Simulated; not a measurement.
# Al₃BSb₄: which arrangement of Al and B?

All numbers below come from DFT PBE, scalar-relativistic, plane waves, PAW. All cells share a 420 eV cutoff and Γ-centred k meshes spaced at most about 0.3 Å⁻¹ (about 0.25 or finer for metals, 2π included). No spin polarisation.

These are static total energies at zero pressure. Each row is a relaxed arrangement of Al and B on shared sites of the zinc blende type. The column n gives the unlike atoms among the 12 nearest shared sites, averaged over those sites; energies count from the lowest row.

| row | space group | source | atoms | n (of 12) | V (Å³/atom) | gap on mesh (eV) | ΔE (meV/atom) |
| --- | --- | --- | --- | --- | --- | --- | --- |
| 1 | P-4m2 (No. 115) | invented | 8 | 4.00 | 27.04 | 0.19 | ? |
| 2 | P-43m (No. 215) | invented | 8 | 6.00 | 26.96 | 0 | 36.7 |
| 3 | I-42m (No. 121) | invented | 8 | 6.00 | 26.82 | 0.69 | 0.0 |

The cell of row 1:

Space group P-4m2 (No. 115). a = 4.209 Å, b = 4.209 Å, c = 12.208 Å, α = 90.00°, β = 90.00°, γ = 90.00°
```tsv
atom	site	symmetry	x	y	z
Al	2e	2mm.	0.0000	0.0000	0.7649
Al	1c	-4m2	0.5000	0.5000	0.5000
B	1b	-4m2	0.5000	0.5000	0.0000
Sb	2g	2mm.	0.5000	0.0000	0.6326
Sb	2g	2mm.	0.0000	0.5000	0.8987
```

Q: Estimate the missing energy, and say where the row ranks.

A: 51.5 meV/atom, above row 2, the highest. The count n alone doesn't order these rows. Rows 2 and 3 share n and still differ by 36.7 meV/atom, so farther pairs, strain or a change of electronic state count too. Row 1: Around Al on a site of symmetry 2mm lie 4 Sb at 2.65–2.66 Å; Al on a site of symmetry -4m2 has 4 Sb at 2.66 Å; B is surrounded by 4 Sb at 2.44 Å; Sb on its first site is surrounded by 4 Al at 2.65–2.66 Å; 1 more site not described.

These runs have no spin–orbit coupling, which can matter for Sb. Kohn–Sham gaps at this level usually fall short of measured ones. The missing spin–orbit coupling can work the other way here. The one arrangement computed on the wurtzite type lies 74 meV/atom higher than the lowest row. Only small cells were tried; in real samples the shared sites are often disordered. Some types were kept out of the candidates beforehand, so the set may lack a known form.

Run times: 4 of the runs behind this (PBE cell relaxation; inputs of 8 atoms) needed 64 s to 3.7 min of wall time each, on one thread of Intel Xeon Platinum 8488C (Sapphire Rapids). Launch command: `dft run input.yaml --threads 1 --pin off --max-ram 2560MiB --backend cpu --events-out ev --progress --plain --runs-dir out`. The hosts were shared with other jobs. The program was a development build.
